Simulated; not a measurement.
Single point with r2SCAN, no spin polarisation. Cutoff 500 eV, PAW datasets, 7×6×5 Γ-centred k mesh, fermi-dirac filling (width 0.1 eV).

Computed maps in the lattice plane spanned by a (left to right, 4.54 Å, 14 points from zero) and b (bottom to top, 5.41 Å, 16 points from zero), 90° apart, at height 0.122 along c. The fields are smooth PAW ones with compensation charges, not the true ones near nuclei.

Valence density. Digits on a logarithmic scale: 0 up to 0.03 e/Å³, each further digit a factor of 1.6, 9 from 1.3 e/Å³ up:
```
99997777764347
99996444332248
99985311111146
67764211000024
35555432100002
34799753210001
36999974210001
47999984210002
47999974200012
35899853210012
23455544431001
11233567753100
01124689986310
22235799997421
56556999997433
89977999986446
```

ELF. Ten even steps from '0' (0.01) to '9' (0.92):
```
86783576652017
85685012210028
88884000000027
78741000000004
11000000000000
00112110000000
01255310000000
01399420000000
01366310000000
01122110000000
00111002320000
00000268873000
00001689996100
01002785587200
46514994587101
88853998885004
```

Q: The cell is CuHOF. Which atoms lie within 0.2 Å of this plane, and where (fractions of a and b)?

A: O at (0.53, 0.10), F at (0.09, 0.89), H at (0.36, 0.01), Cu at (0.25, 0.49). The whole cell:
```
O F H Cu
1.0
     4.53554    0.00000    0.00000
     0.00000    5.41012    0.00000
     0.00000    0.00000    6.26641
O F H Cu
4 4 4 4
Cartesian
  2.4256 0.5221 0.7658
  4.3777 4.8880 3.8990
  0.1578 2.1830 5.5007
  2.1099 3.2271 2.3675
  1.8591 0.5821 3.9059
  0.4087 4.8280 0.7726
  4.1269 2.1229 2.3606
  2.6764 3.2872 5.4938
  1.6169 0.0411 0.8178
  0.6509 5.3690 3.9510
  3.8847 2.6639 5.4486
  2.9186 2.7462 2.3154
  1.1153 2.7408 3.8595
  1.1525 2.6694 0.7263
  3.3831 5.3744 2.4069
  3.4203 0.0357 5.5401
```

Origin: a known structure type with other elements, at an estimated volume, so it need not be a known compound. Caveats: many states at the Fermi level without spin polarisation, so a magnetic state may lie lower; atoms or cell far from equilibrium.

Timing: the run behind this (16 atoms in its input) took 6.3 min on one thread (processor not recorded). The program was a development build.
